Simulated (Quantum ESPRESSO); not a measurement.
Something may be wrong with this Quantum ESPRESSO 7.5 calculation of LiP5.

Contents of pw.in:

```
&CONTROL
  calculation = 'scf'
  prefix = 'pwscf'
  outdir = './tmp'
  pseudo_dir = './pseudo'
  tprnfor = .true.
  tstress = .true.
  disk_io = 'nowf'
/
&SYSTEM
  ibrav = 0
  nat = 6
  ntyp = 2
  ecutwfc = 70
  nbnd = 21
  input_dft = 'pbesol'
  occupations = 'smearing'
  smearing = 'fd'
  degauss = 0.00999582
  vdw_corr = 'grimme-d2'
  nspin = 2
  noncolin = .true.
/
&ELECTRONS
  conv_thr = 1.2d-09
  electron_maxstep = 50
  mixing_beta = 0.5
/
ATOMIC_SPECIES
Li     6.9400 Li_ONCV_PBE-1.2.upf
P     30.9738 P_ONCV_PBE-1.2.upf
CELL_PARAMETERS angstrom
   4.9781150800    0.0000000000    0.0000000000
  -2.4890575400    4.3111741200    0.0000000000
   0.0000000000    0.0000000000    6.2317887200
ATOMIC_POSITIONS crystal
Li     0.3333333300    0.6666666700    0.5000000000
P      0.6872155900    0.5573860700    0.0000000000
P      0.4426139300    0.1298295200    0.0000000000
P      0.8701704800    0.3127844100    0.0000000000
P      0.6666666700    0.3333333300    0.5000000000
P      0.0000000000    0.0000000000    0.0000000000
K_POINTS automatic
6 6 5 0 0 0
```

Potentials or basis: SG15 PBE 1.2.

Run with:

```bash
$ OMP_NUM_THREADS=1 pw.x -in pw.in > pw.out
```

pw.out:

```text
This program is part of the open-source Quantum ESPRESSO suite
     for quantum simulation of materials; please cite
         "P. Giannozzi et al., J. Phys.:Condens. Matter 21 395502 (2009);
         "P. Giannozzi et al., J. Phys.:Condens. Matter 29 465901 (2017);
         "P. Giannozzi et al., J. Chem. Phys. 152 154105 (2020);
     in publications or presentations arising from this work. More details at

 %%%%%%%%%%%%%%%%%%%%%%%%%%%%%%%%%%%%%%%%%%%%%%%%%%%%%%%%%%%%%%%%%%%%%%%%%%%%%%
     Error in routine iosys (1):
     noncolin .and. nspin==2 are conflicting flags
 %%%%%%%%%%%%%%%%%%%%%%%%%%%%%%%%%%%%%%%%%%%%%%%%%%%%%%%%%%%%%%%%%%%%%%%%%%%%%%

     stopping ...
```

Problem. What happened, and what is wrong with the input?

Solution. The program refused the input. The input holds a flaw that was put in on purpose: collinear and non-collinear spin both asked (nspin = 2; noncolin = yes).

Timing: the PBEsol+D2 single point behind this (6 atoms in its input) lasted 0.01 s of wall time on one thread of Intel Xeon Platinum 8488C (Sapphire Rapids). The host was shared with other jobs, which can slow a run.
